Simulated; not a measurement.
## Formation energy of CsCl-type GdZn

Method: PBE, scalar-relativistic; collinear spin; PAW, 420 eV, 10×10×10 k-mesh, Gaussian smearing of 0.05 eV; PAW files: the program's generated set soft_2.

The start was a prototype's sites filled with these elements; the Crystallography Open Database holds the compound in this structure.

The structure is cubic, space group Pm-3m (No. 221). The conventional cell has a = 3.606 Å, b = 3.606 Å, c = 3.606 Å, α = 90.00°, β = 90.00°, γ = 90.00°. Gd (site symmetry m-3m) has 8 Zn at 3.12 Å as nearest neighbours. Around Zn (site symmetry m-3m) lie 8 Gd at 3.12 Å. (Neighbours are counted to 15 % beyond the shortest distance.)

The elements were computed in their standard states with the same datasets, cutoff and functional. The compound's run is ferromagnetic, with site spin moments Gd 7.16 μB. Absolute energies hang on the potentials; compare differences alone.

Energy of the relaxed cell (2 atoms, smearing extrapolated to zero): -12651.970 eV. Elements, in eV/atom: Gd -9332.227, Zn -3319.033.

Task: What is the formation energy?

Result: [-12651.970 − (1 × -9332.227 + 1 × -3319.033)] / 2 = -0.36 eV/atom, or -34 kJ per mole of atoms.

The value is for 0 K, without zero-point energy. A negative value shows stability against the elements alone, not against other compounds or structures.

Without a U the 4f levels of Gd lie too near the Fermi level, so their share of the states there, and what hangs on it, is overstated. Scalar-relativistic only: spin–orbit splittings of the heavy atoms' levels are missing. Site moments are of spin, integrated over atomic spheres. The moments were started parallel, and the real magnetic order may be another.

Time and hardware: the run behind this (2 atoms in its input, 2 SCF iterations) took 18 s of wall time on 2 threads of Arm Neoverse V2, with a peak memory of 0.47 GiB. The command was `dft run input.yaml --threads 2 --pin off --max-ram 2662MiB --backend cpu --events-out ev --progress --plain --runs-dir out`. The host was shared, so the time is rough. The program was a development build.
